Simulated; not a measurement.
# Notes on Zr3Ge

```
Ge Zr
1.0
     4.41861    0.00000    0.00000
     0.00000    4.41861    0.00000
     0.00000    0.00000    4.41861
Ge Zr
1 3
Direct
  0.00000 0.00000 0.00000
  0.00000 0.50000 0.50000
  0.50000 0.00000 0.50000
  0.50000 0.50000 0.00000
```

The numbers come from plane-wave PAW DFT: PBE, no spin polarisation, 420 eV, 8×8×8 Γ-centred k points, cold occupations (width 0.1393 eV). Nothing was relaxed.

Q: Is there a gap?

A: It is a metal, with about 4.7 states/eV a cell as the mean within 0.25 eV of the Fermi level, mostly Zr d (82 %).

Q: Is it stable against the elements?

A: -0.36 eV an atom against the elements' usual phases (free molecules for gases, crystals otherwise, with no correction for O₂ or N₂), so it is bound against them; other compounds may still compete. Relaxing would lower it.

Q: What do density and ELF say about some of the short contacts?

A: Ge–Zr at 3.12 Å: least valence density 0.17 e/Å³ and ELF 0.14 there. Zr–Zr at 3.12 Å: least valence density 0.20 e/Å³ and ELF 0.27 there. These are pseudo-fields; inside the PAW spheres they differ from the all-electron ones.

Q: How is the charge shared?

A: Bader charges in e: Zr +0.52, Ge -1.57. In the mean Zr gives up most and Ge takes most.

Origin: a known structure type with other elements, at an estimated volume, so it need not be a known compound.

Timing: the run behind this (4 atoms in its input) took 25 s of wall time on one thread (processor not recorded). The program was a development build.
